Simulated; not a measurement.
A run of the program is set up as follows.

input

```
crystal:
  lattice:
    - [3.05738032, 0.0, 0.0]
    - [0.0, 3.05738032, 0.0]
    - [0.0, 0.0, 4.29529298]
  atoms:
    - { symbol: Ag, position: [0.0, 0.0, 0.0] }
    - { symbol: Au, position: [0.5, 0.5, 0.5] }
hamiltonian:
  xc: r2scan50
  pseudopotentials: { kind: paw }
kpoints:
  mp_grid: { grid: [5, 5, 3] }
scf:
  occupations: { method: fermi_dirac, width: 0.05 }
output:
  forces: true
  stress: true
  eigenvalues: true
```

Problem. What does it give for the pressure?

Solution. -11.1 GPa.

Problem. Estimate the band gap on the k mesh.

Solution. None (metal or under the smearing width).

Stress tensor (GPa, compression positive):
```
-11.64   0.00   0.00
  0.00 -11.64   0.00
  0.00   0.00  -9.94
```

Caveat: the k mesh is coarse (spacing up to 0.49 Å⁻¹), so the values aren't converged, least of all with exact exchange; the PAW data sets come from PBE, with cores solved anew for the run's functional, which leaves a small shift of forces and pressure; the thresholds are loose for stress. Spin-orbit coupling is left out, which matters for the levels of Au.

Cost: the r2SCAN50 single point behind this (2 atoms in its input) took 51 s of wall time on one NVIDIA H100 GPU, with 2 threads of AMD EPYC 7R13 (Zen 3). The host was shared, so the time is rough. The program was a development build.
